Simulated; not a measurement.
**A decomposition energy, worked out: Te3Pb5Se2**

Level of theory: DFT PBE, scalar-relativistic, plane waves, PAW. All cells share a 420 eV cutoff and Γ-centred k meshes spaced at most about 0.3 Å⁻¹ (2π included). No spin polarisation.

Formation energies are uncorrected and refer to the elements' standard structures at the same level.

Temperature and zero-point effects are left out. These runs have no spin–orbit coupling, which can matter for Pb and Te. The reference forms of Se and Te are held partly by dispersion forces, which this level lacks.

A trial structure of Te3Pb5Se2 (reached from: a relaxed cell, shaken at random and relaxed again; relaxed: space group Imm2 (No. 44), a = 4.548 Å, b = 32.085 Å, c = 4.622 Å) has a formation energy of -0.454 eV/atom. At its composition the lowest mixture among the elements and 6 reference phases computed alike (others may be missing) consists of these:

```json
{"phase": "PbSe (Fm-3m)", "source": "Materials Project", "ΔE_f (eV/atom)": "-0.565"}
{"phase": "TePb (Fm-3m)", "source": "textbook type", "ΔE_f (eV/atom)": "-0.408"}
```

Question: Write the balanced decomposition and find its energy per atom, per formula unit and per mole of formula units.

Answer: Balancing Te, Pb and Se gives Te3Pb5Se2 → 2 PbSe + 3 TePb. The left side holds 10 atoms, and the products take 4/10 (PbSe) and 6/10 (TePb) of them. The mixture therefore lies at 4/10 × (-0.565) + 6/10 × (-0.408) = -0.471 eV/atom. The reaction energy is -0.471 − (-0.454) = -0.017 eV/atom. Times 10 atoms that is -0.170 eV per Te3Pb5Se2, and times 96.485 it is -16 kJ per mole of Te3Pb5Se2. Decomposition is downhill, so the trial structure is unstable against this mixture. A margin this small is within the errors of the functional.
